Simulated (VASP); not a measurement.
# NiO: energy and pressure at two fixed cells

NiO, R3m (no. 160), 2 atoms in the cell. OptB86b exchange with PBE correlation; PAW potentials Ni, O (PBE set).

The cell is changed on purpose: last atom moved by 0.05 Å along a1+a2+a3.

Second cell: the original cell, with no atom moved and no strain, at 1.03 times its volume.

## Input

INCAR:
```
SYSTEM = NiO
PREC = Accurate
ENCUT = 1200
EDIFF = 1E-8
ISMEAR = 0
SIGMA = 0.02
LREAL = .FALSE.
LASPH = .TRUE.
GGA_COMPAT = .FALSE.
ALGO = Normal
NELM = 150
ISIF = 2
LWAVE = .FALSE.
LCHARG = .FALSE.
ISPIN = 2
MAGMOM = 1 0
LORBIT = 11
LMAXMIX = 4
GGA = MK
PARAM1 = 0.1234
PARAM2 = 1.0
NBANDS = 19
KPAR = 4
ADDGRID = .TRUE.
```

KPOINTS:
```
Automatic mesh
0
Gamma
  12 12 12
  0 0 0
```

POSCAR.step1:
```
NiO
1.0
    0.0000000000      2.1065554761      2.1065554761
    2.1065554761      0.0000000000      2.1065554761
    2.1065554761      2.1065554761      0.0000000000
Ni O
1 1
Direct
    0.0000000000      0.0000000000      0.0000000000
    0.5000000000      0.5000000000      0.5000000000
```

POSCAR.step2:
```
NiO
1.0
    0.0000000000      2.0859016414      2.0859016414
    2.0859016414      0.0000000000      2.0859016414
    2.0859016414      2.0859016414      0.0000000000
Ni O
1 1
Direct
    0.0000000000      0.0000000000      0.0000000000
    0.5069196700      0.5069196700      0.5069196700
```

Commands (each step's output is kept before the next begins):
```
cat potpaw_PBE.64/Ni/POTCAR potpaw_PBE.64/O/POTCAR > POTCAR
cp POSCAR.step1 POSCAR
mpirun -np 4 vasp_std > vasp.out
rm WAVECAR CHG
cp POSCAR.step2 POSCAR
mpirun -np 4 vasp_std > vasp.out
```

## Result

- Energy of the cell in POSCAR.step1 less that of the cell in POSCAR.step2 (eV/atom): 0.0118
- Pressure on the cell in POSCAR.step2 (GPa): -5.1
- Gap of the cell in POSCAR.step2 on the mesh (eV): 0.00
- Moment (μB/cell): 1.58

POSCAR.step1 is the original cell, with no atom moved and no strain, at 1.03 times its volume, so the energy difference holds the displacement or strain as well as the volume; POSCAR.step2 is the given cell with its last atom moved by 0.05 A along a1+a2+a3, and the other values belong to it.

Limits: Only one ferromagnetic start was run, so another order may lie lower, and runs that end with different moments don't compare functionals or settings alone; semilocal functionals, and a ferromagnetic order set by the start, often leave transition-metal compounds without the gap that they have; one atom is displaced by 0.05 Å on purpose; pressure, forces and gap belong to that cell (POSCAR.step2), and the energy difference is that of POSCAR.step1 less this one, displacement or strain included.

VASP 6.6.1 took 176 s on 4 cores (Intel Xeon 6975P-C (Granite Rapids)), a shared host.
